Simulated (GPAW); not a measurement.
# CrN (Pm-3m) in GPAW: a series of runs

Runs on CrN. Level: LDA. Tasks: magnons.

Everything below comes from runs of GPAW 26.7.0. Logs are shortened: lines on timing, memory, paths and dates and some standing lists are left out, and cuts for length are marked. The log counts tension as positive stress, the text compression.

## 1. The crystal as given

Symmetry: Pm-3m, No. 221, cubic system. Conventional cell: a = 2.571 Å, b = 2.571 Å, c = 2.571 Å, α = 90.00°, β = 90.00°, γ = 90.00°. Cr (site symmetry m-3m) is surrounded by 8 N at 2.23 Å. N (site symmetry m-3m) has 8 Cr at 2.23 Å as nearest neighbours.

The cell comes from a database or a generator and needn't be the stable form of this composition.

## 2. Magnons, LDA, collinear spin, ferromagnetic start

run.py

```python
import numpy as np
from ase import Atoms
from ase.dft.bandgap import bandgap
from ase.io import write
from gpaw import GPAW, PW
from gpaw.response import ResponseContext, ResponseGroundStateAdapter
from gpaw.response.chiks import ChiKSCalculator
from gpaw.response.heisenberg import calculate_fm_magnon_energies
from gpaw.response.localft import LocalFTCalculator
from gpaw.response.mft import IsotropicExchangeCalculator
from gpaw.response.site_kernels import SphericalSiteKernels

atoms = Atoms(['Cr', 'N'],
              cell=[[2.5712507397, 0.0, 0.0],
                    [0.0, 2.5712507397, 0.0],
                    [0.0, 0.0, 2.5712507397]],
              scaled_positions=[[0.0, 0.0, 0.0],
                                [0.5, 0.5, 0.5]],
              pbc=True)
atoms.set_initial_magnetic_moments([4.0, 0.0])

calc = GPAW(mode=PW(550),
            xc='LDA',
            kpts={'size': (8, 8, 8), 'gamma': True},
            occupations={'name': 'fermi-dirac', 'width': 0.05},
            nbands=15,
            convergence={'density': 0.0001},
            maxiter=150,
            txt='gpaw.txt')
atoms.calc = calc
energy = atoms.get_potential_energy()
calc.write('gs.gpw')
write('result.traj', atoms)
print(f'Energy: {energy:.6f} eV')
print('Moments:', calc.get_magnetic_moments().round(3))
print('Fermi level:', round(calc.get_fermi_level(), 4), 'eV')
print(f'Gap: {bandgap(calc)[0]:.4f} eV, direct: {bandgap(calc, direct=True)[0]:.4f} eV')

dense = calc.fixed_density(kpts={'size': (10, 10, 10), 'gamma': True},
                           nbands=30, convergence={'bands': 24, 'eigenstates': 1e-12},
                           update_fermi_level=True, maxiter=300, txt='dense.txt')
dense.write('dense.gpw', mode='all')

sites = [0]
moments = calc.get_magnetic_moments()[sites]
q_qc = np.array([[0.0, 0.0, 0.0], [0.1, 0.0, 0.0], [0.2, 0.0, 0.0], [0.5, 0.0, 0.0], [0.1, 0.1, 0.0], [0.2, 0.2, 0.0], [0.5, 0.5, 0.0]])
gs = ResponseGroundStateAdapter.from_gpw_file('dense.gpw')
context = ResponseContext(txt='mft.txt')
chiks = ChiKSCalculator(gs, context, ecut=150, nbands=24, gammacentered=True)
exchange = IsotropicExchangeCalculator(chiks, LocalFTCalculator.from_rshe_parameters(gs, context))
kernels = SphericalSiteKernels(atoms.positions[sites], [[1.058] * len(sites)])
J_qab = np.array([exchange(q_c, kernels)[..., 0] for q_c in q_qc])
E_qn = calculate_fm_magnon_energies(J_qab, q_qc, moments)
np.savetxt('exchange.dat', np.c_[q_qc, 1000 * J_qab.real.reshape((len(q_qc), -1))], fmt='%.4f')
np.savetxt('magnons.dat', np.c_[q_qc, 1000 * E_qn.real], fmt='%.4f')
for q_c, E_n in zip(q_qc, E_qn):
    print(q_c.round(4), 'magnon energies (meV):', (1000 * E_n.real).round(2))
```

Potentials or basis: the program's PAW data sets (release 1.2.1) made for this functional, pw.

Run with:

```
$ OMP_NUM_THREADS=1 python run.py
```

gpaw.txt:

```text
__  _  _
 | _ |_)|_||  |
 |__||  | ||/\| - 26.7.0

Input parameters:
  mode=PW(ecut=550.0),
  convergence={'density': 0.0001},
  kpts=MonkhorstPack(size=(8, 8, 8), gamma=True),
  maxiter=150,
  nbands=15,
  occupations=Occupations(name='fermi-dirac', width=0.05),
  xc=XC(name='LDA')

Diagonalizing LCAO Hamiltonian
Converting LCAO to pw mode
   .-----.
  /|     |
 * |     |
 | .-N---.
 |/     /
 Cr----*

Atoms  # Å, Bohr magnetons
|   | symbol |        x |        y |        z |    initial magnetic moments |
|---|--------|----------|----------|----------|-----------------------------|
| 0 |     Cr | 0.000000 | 0.000000 | 0.000000 | ( 0.0000,  0.0000,  4.0000) |
| 1 |      N | 1.285625 | 1.285625 | 1.285625 | ( 0.0000,  0.0000,  0.0000) |

Unit cell  # Å
| periodic |        x |        y |        z |  lengths |    angles |
|----------|----------|----------|----------|----------|-----------|
|      yes | 2.571251 | 0.000000 | 0.000000 | 2.571251 | 90.000000 |
|      yes | 0.000000 | 2.571251 | 0.000000 | 2.571251 | 90.000000 |
|      yes | 0.000000 | 0.000000 | 2.571251 | 2.571251 | 90.000000 |

Number of symmetries: 48
Symmetry operations  # r_c * U_cc + t_c -> r_c
|    | kind |            matrix            |
|----|------|------------------------------|
|  0 |  E   |  1, 0, 0,  0, 1, 0,  0, 0, 1 |
|  1 |  σ   |  1, 0, 0,  0, 1, 0,  0, 0,-1 |
|  2 |  σ   |  1, 0, 0,  0, 0, 1,  0, 1, 0 |
|  3 |  C4  |  1, 0, 0,  0, 0, 1,  0,-1, 0 |
|  4 |  C4  |  1, 0, 0,  0, 0,-1,  0, 1, 0 |
|  5 |  σ   |  1, 0, 0,  0, 0,-1,  0,-1, 0 |
|  6 |  σ   |  1, 0, 0,  0,-1, 0,  0, 0, 1 |
|  7 |  C2  |  1, 0, 0,  0,-1, 0,  0, 0,-1 |
|  8 |  σ   |  0, 1, 0,  1, 0, 0,  0, 0, 1 |
|  9 |  C2  |  0, 1, 0,  1, 0, 0,  0, 0,-1 |
| 10 |  C3  |  0, 1, 0,  0, 0, 1,  1, 0, 0 |
| 11 |  S6  |  0, 1, 0,  0, 0, 1, -1, 0, 0 |
| 12 |  S6  |  0, 1, 0,  0, 0,-1,  1, 0, 0 |
| 13 |  C3  |  0, 1, 0,  0, 0,-1, -1, 0, 0 |
| 14 |  C4  |  0, 1, 0, -1, 0, 0,  0, 0, 1 |
| 15 |  S4  |  0, 1, 0, -1, 0, 0,  0, 0,-1 |
| 16 |  C3  |  0, 0, 1,  1, 0, 0,  0, 1, 0 |
| 17 |  S6  |  0, 0, 1,  1, 0, 0,  0,-1, 0 |
| 18 |  σ   |  0, 0, 1,  0, 1, 0,  1, 0, 0 |
| 19 |  C4  |  0, 0, 1,  0, 1, 0, -1, 0, 0 |
| 20 |  C2  |  0, 0, 1,  0,-1, 0,  1, 0, 0 |
| 21 |  S4  |  0, 0, 1,  0,-1, 0, -1, 0, 0 |
| 22 |  S6  |  0, 0, 1, -1, 0, 0,  0, 1, 0 |
| 23 |  C3  |  0, 0, 1, -1, 0, 0,  0,-1, 0 |
| 24 |  S6  |  0, 0,-1,  1, 0, 0,  0, 1, 0 |
| 25 |  C3  |  0, 0,-1,  1, 0, 0,  0,-1, 0 |
| 26 |  C4  |  0, 0,-1,  0, 1, 0,  1, 0, 0 |
| 27 |  σ   |  0, 0,-1,  0, 1, 0, -1, 0, 0 |
| 28 |  S4  |  0, 0,-1,  0,-1, 0,  1, 0, 0 |
| 29 |  C2  |  0, 0,-1,  0,-1, 0, -1, 0, 0 |
| 30 |  C3  |  0, 0,-1, -1, 0, 0,  0, 1, 0 |
| 31 |  S6  |  0, 0,-1, -1, 0, 0,  0,-1, 0 |
| 32 |  C4  |  0,-1, 0,  1, 0, 0,  0, 0, 1 |
| 33 |  S4  |  0,-1, 0,  1, 0, 0,  0, 0,-1 |
| 34 |  S6  |  0,-1, 0,  0, 0, 1,  1, 0, 0 |
| 35 |  C3  |  0,-1, 0,  0, 0, 1, -1, 0, 0 |
| 36 |  C3  |  0,-1, 0,  0, 0,-1,  1, 0, 0 |
| 37 |  S6  |  0,-1, 0,  0, 0,-1, -1, 0, 0 |
| 38 |  σ   |  0,-1, 0, -1, 0, 0,  0, 0, 1 |
| 39 |  C2  |  0,-1, 0, -1, 0, 0,  0, 0,-1 |
| 40 |  σ   | -1, 0, 0,  0, 1, 0,  0, 0, 1 |
[... 84 lines left out ...]
    core:    2
    charge:  0.0  # [|e|]
    compensation charges:
      type: gauss
      rc: 0.18  # [Å]
      lmax: 2
    cutoffs:
      filter: 1.11  # [Å]
      core: 0.96  # [Å]
    projectors
    | kind |    occ | energy [eV] | rcut [Å] |
    |------|--------|-------------|----------|
    |   2s |  2.000 |     -18.420 |    0.603 |
    |   2p |  3.000 |      -7.237 |    0.529 |
    |    s |        |       8.791 |    0.603 |
    |    p |        |      19.974 |    0.529 |
    |    d |        |       0.000 |    0.577 |

    Using partial waves for N as LCAO basis

Reference energy: -29997.557805  # eV

eigensolver:
  PPCG
  Converge bands: occupied
  niter=2

density mixing:
  MSR1-Mixer
  Pratt-step length: 0.05
  Maximum mixing coefficient: 0.75
  Old densities: 10
  SVD Regularization: 0.005
  Good broyden scale: 1.0
  Trust region scale: 1.0
  Backstep threshold: 4.0
  History deletion threshold: 6.0
  Fourier metric: weight=20.0, sigma=0.015

occupation numbers:
  Fermi-Dirac:
    width: 0.0500  # eV

poisson solver:
  ecut: 4400.0  # eV

xc functional:
  name: None

convergence criteria:
- Maximum integral of absolute [dens]ity change: 0.0001 electrons / valence electron
- Maximum [total energy] change in last 3 cyles: 0.0005 eV / valence electron
- Maximum integral of absolute [eigenst]ate change: 4e-08 eV^2 / valence electron
maximum number of iterations: 150

SCF iterations
|iter     | |      energy | eigst |  dens |  magmom |
|---------|-|-------------|-------|-------|---------|
|iter:   1| |  -18.792143 | -0.03 |       |  +3.9896|
|iter:   2| |  -18.667244 | -1.89 | -0.53 |  +3.8870|
|iter:   3| |  -18.879985 | -1.42 | -0.58 |  +2.9212|
|iter:   4| |  -19.208388 | -2.53 | -0.81 |  +1.5357|
|iter:   5| |  -19.219655 | -2.05 | -1.20 |  +0.8319|
|iter:   6| |  -19.220949 | -2.95 | -1.45 |  +0.8882|
|iter:   7| |  -19.226394 | -3.21 | -1.75 |  +0.8773|
|iter:   8| |  -19.226697 | -4.38 | -2.33 |  +0.8776|
|iter:   9| |  -19.226788c| -4.73 | -2.73 |  +0.8796|
|iter:  10| |  -19.226792c| -6.22 | -3.37 |  +0.8792|
|iter:  11| |  -19.226793c| -6.75 | -3.74 |  +0.8778|
|iter:  12| |  -19.226793c| -8.09c| -4.80c|  +0.8776|

Converged in 12 steps
Energy contributions relative to reference atoms: (reference = -29997.557805)

Energy contributions:
  Kinetic:         -16.943415
  Coulomb:          10.428139
  Zero:              0.095774
  External:          0.000000
  Xc:              -12.801426
  Entropy:          -0.011731
  Spinorbit:         0.000000
  ----------------------------
  Free energy:     -19.232658
  Extrapolated:    -19.226793

dipole moment: (-6.347510, -6.347510, -6.347510)  # |e|*Ang

Total magnetic moment: (0.000000, 0.000000, 0.877625)

Local magnetic moments
|        x |        y |         z |
|----------|----------|-----------|
| 0.000000 | 0.000000 |  0.936014 |  # Cr   0
| 0.000000 | 0.000000 | -0.057718 |  # N    1

Fermi level: 11.604
Eigenvalues  # (at kpt = [0.000, 0.000, 0.000])
| band index |      eig [eV] | occ [0-1] |      eig [eV] | occ [0-1] |
|------------|---------------|-----------|---------------|-----------|
|          0 |        -5.834 |     1.000 |        -5.884 |     1.000 |
|          1 |         8.105 |     1.000 |         8.690 |     1.000 |
|          2 |         8.105 |     1.000 |         8.690 |     1.000 |
|          3 |        10.493 |     1.000 |        10.357 |     1.000 |
|          4 |        10.493 |     1.000 |        10.357 |     1.000 |
|          5 |        10.493 |     1.000 |        10.357 |     1.000 |
|          6 |        11.868 |     0.005 |        12.884 |     0.000 |
|          7 |        11.868 |     0.005 |        12.884 |     0.000 |
|          8 |        11.868 |     0.005 |        12.884 |     0.000 |
|          9 |        17.136 |     0.000 |        17.421 |     0.000 |
|         10 |        18.099 |     0.000 |        18.261 |     0.000 |
|         11 |        20.118 |     0.000 |        20.869 |     0.000 |
|         12 |        20.118 |     0.000 |        20.869 |     0.000 |
|         13 |        20.118 |     0.000 |        20.869 |     0.000 |
|         14 |        27.829 |     0.000 |        28.110 |     0.000 |

No gap
No difference between direct/indirect transitions
# Writing to gs.gpw (mode='')
```

stdout:

```text
Energy: -19.226793 eV
Moments: [ 0.936 -0.058]
Fermi level: 11.6037 eV
Gap: 0.0000 eV, direct: 0.0000 eV
[0. 0. 0.] magnon energies (meV): [0.]
[0.1 0.  0. ] magnon energies (meV): [46.94]
[0.2 0.  0. ] magnon energies (meV): [136.41]
[0.5 0.  0. ] magnon energies (meV): [284.11]
[0.1 0.1 0. ] magnon energies (meV): [83.35]
[0.2 0.2 0. ] magnon energies (meV): [152.69]
[0.5 0.5 0. ] magnon energies (meV): [4.65]
```

Run time: 1.8 min. Hardware: 1 thread of Arm Neoverse V2, shared host; peak memory 0.25 GiB.

Results:

```yaml
Free_energy: -19.2327 eV
Band_gap_on_the_k_mesh: none (metal or under the smearing width)
Net_moment: 0.88 μB per cell
Site_moments: Cr +0.94; N -0.06 μB
```

Caveat: the number of bands moves the energies at small q by some ten meV; the exchange constants hang on this mesh and on the site radius; magnon energies are noisy on this mesh; the moment fell far below its start of 4 μB, so a state of higher moment may lie lower in energy; a cell with one magnetic atom can't hold antiferromagnetic order, which such compounds often take. With open d or f shells a metallic result of LDA can be an artefact of self-interaction; +U or a hybrid may open a gap.

## 3. Magnons, LDA, collinear spin, ferromagnetic start

This run uses another cell than the first one, of 8.68 Å³/atom, 1.021 times its volume.

Edit run.py of step 2 so:

```diff
@@ -13,5 +13,5 @@
 atoms = Atoms(['Cr', 'N'],
-              cell=[[2.5712507397, 0.0, 0.0],
-                    [0.0, 2.5712507397, 0.0],
-                    [0.0, 0.0, 2.5712507397]],
+              cell=[[2.5889840638, 0.0, 0.0],
+                    [0.0, 2.5889840638, 0.0],
+                    [0.0, 0.0, 2.5889840638]],
               scaled_positions=[[0.0, 0.0, 0.0],
@@ -50,3 +50,3 @@
 exchange = IsotropicExchangeCalculator(chiks, LocalFTCalculator.from_rshe_parameters(gs, context))
-kernels = SphericalSiteKernels(atoms.positions[sites], [[1.058] * len(sites)])
+kernels = SphericalSiteKernels(atoms.positions[sites], [[1.065] * len(sites)])
 J_qab = np.array([exchange(q_c, kernels)[..., 0] for q_c in q_qc])
```

Potentials or basis: the program's PAW data sets (release 1.2.1) made for this functional, pw.

Run with:

```
$ OMP_NUM_THREADS=1 python run.py
```

gpaw.txt:

```text
__  _  _
 | _ |_)|_||  |
 |__||  | ||/\| - 26.7.0

Input parameters:
  mode=PW(ecut=550.0),
  convergence={'density': 0.0001},
  kpts=MonkhorstPack(size=(8, 8, 8), gamma=True),
  maxiter=150,
  nbands=15,
  occupations=Occupations(name='fermi-dirac', width=0.05),
  xc=XC(name='LDA')

Diagonalizing LCAO Hamiltonian
Converting LCAO to pw mode
   .-----.
  /|     |
 * |     |
 | .-N---.
 |/     /
 Cr----*

Atoms  # Å, Bohr magnetons
|   | symbol |        x |        y |        z |    initial magnetic moments |
|---|--------|----------|----------|----------|-----------------------------|
| 0 |     Cr | 0.000000 | 0.000000 | 0.000000 | ( 0.0000,  0.0000,  4.0000) |
| 1 |      N | 1.294492 | 1.294492 | 1.294492 | ( 0.0000,  0.0000,  0.0000) |

Unit cell  # Å
[... 212 lines left out ...]
  Zero:              0.092086
  External:          0.000000
  Xc:              -12.317012
  Entropy:          -0.011974
  Spinorbit:         0.000000
  ----------------------------
  Free energy:     -19.138633
  Extrapolated:    -19.132647

dipole moment: (-6.390179, -6.390179, -6.390179)  # |e|*Ang

Total magnetic moment: (0.000000, 0.000000, 0.925155)

Local magnetic moments
|        x |        y |         z |
|----------|----------|-----------|
| 0.000000 | 0.000000 |  0.990947 |  # Cr   0
| 0.000000 | 0.000000 | -0.062968 |  # N    1

Fermi level: 11.260
Eigenvalues  # (at kpt = [0.000, 0.000, 0.000])
| band index |      eig [eV] | occ [0-1] |      eig [eV] | occ [0-1] |
|------------|---------------|-----------|---------------|-----------|
|          0 |        -5.975 |     1.000 |        -6.037 |     1.000 |
|          1 |         7.854 |     1.000 |         8.477 |     1.000 |
|          2 |         7.854 |     1.000 |         8.477 |     1.000 |
|          3 |        10.210 |     1.000 |        10.057 |     1.000 |
|          4 |        10.210 |     1.000 |        10.057 |     1.000 |
|          5 |        10.210 |     1.000 |        10.057 |     1.000 |
|          6 |        11.490 |     0.010 |        12.562 |     0.000 |
|          7 |        11.490 |     0.010 |        12.562 |     0.000 |
|          8 |        11.490 |     0.010 |        12.562 |     0.000 |
|          9 |        16.712 |     0.000 |        16.991 |     0.000 |
|         10 |        17.575 |     0.000 |        17.766 |     0.000 |
|         11 |        19.775 |     0.000 |        20.570 |     0.000 |
|         12 |        19.775 |     0.000 |        20.570 |     0.000 |
|         13 |        19.775 |     0.000 |        20.570 |     0.000 |
|         14 |        27.325 |     0.000 |        27.621 |     0.000 |

No gap
No difference between direct/indirect transitions
# Writing to gs.gpw (mode='')
```

stdout:

```text
Energy: -19.132647 eV
Moments: [ 0.991 -0.063]
Fermi level: 11.2599 eV
Gap: 0.0000 eV, direct: 0.0000 eV
[0. 0. 0.] magnon energies (meV): [0.]
[0.1 0.  0. ] magnon energies (meV): [44.52]
[0.2 0.  0. ] magnon energies (meV): [133.76]
[0.5 0.  0. ] magnon energies (meV): [280.92]
[0.1 0.1 0. ] magnon energies (meV): [81.2]
[0.2 0.2 0. ] magnon energies (meV): [149.9]
[0.5 0.5 0. ] magnon energies (meV): [-8.62]
```

mft.txt:

```text
Calculating f(G)
    Calculating PAW corrections

    RSHE of atom 0
      (l,m)   max weight  avg weight  included
      (0,0)   1.00000000  0.94784209  yes
      (1,-1)  0.00000000  0.00000000  yes
      (1,0)   0.00000000  0.00000000  yes
      (1,1)   0.00000000  0.00000000  yes
[... 374 lines left out ...]
  ( 1  0  0)  ( 1  0  0)  ( 1  0  0)  ( 1  0  0)  ( 0  1  0)  ( 0  1  0)
  ( 0  1  0)  ( 0  1  0)  ( 0 -1  0)  ( 0 -1  0)  ( 1  0  0)  ( 1  0  0)
  ( 0  0  1)  ( 0  0 -1)  ( 0  0  1)  ( 0  0 -1)  ( 0  0  1)  ( 0  0 -1)

  ( 0  1  0)  ( 0  1  0)  ( 0 -1  0)  ( 0 -1  0)  ( 0 -1  0)  ( 0 -1  0)
  (-1  0  0)  (-1  0  0)  ( 1  0  0)  ( 1  0  0)  (-1  0  0)  (-1  0  0)
  ( 0  0  1)  ( 0  0 -1)  ( 0  0  1)  ( 0  0 -1)  ( 0  0  1)  ( 0  0 -1)

  (-1  0  0)  (-1  0  0)  (-1  0  0)  (-1  0  0)
  ( 0  1  0)  ( 0  1  0)  ( 0 -1  0)  ( 0 -1  0)
  ( 0  0  1)  ( 0  0 -1)  ( 0  0  1)  ( 0  0 -1)

126 groups of equivalent kpoints. 87.4% reduction.
```

It took 1.9 min on 1 thread of Arm Neoverse V2, shared host; peak memory 0.27 GiB.

Results:

```yaml
Free_energy: -19.1386 eV
Band_gap_on_the_k_mesh: none (metal or under the smearing width)
Net_moment: 0.93 μB per cell
Site_moments: Cr +0.99; N -0.06 μB
```

Caveat: the number of bands moves the energies at small q by some ten meV; the exchange constants hang on this mesh and on the site radius; magnon energies are noisy on this mesh; the moment fell far below its start of 4 μB, so a state of higher moment may lie lower in energy; a cell with one magnetic atom can't hold antiferromagnetic order, which such compounds often take. With open d or f shells a metallic result of LDA can be an artefact of self-interaction; +U or a hybrid may open a gap.

(Continued in part 2 of 2.)
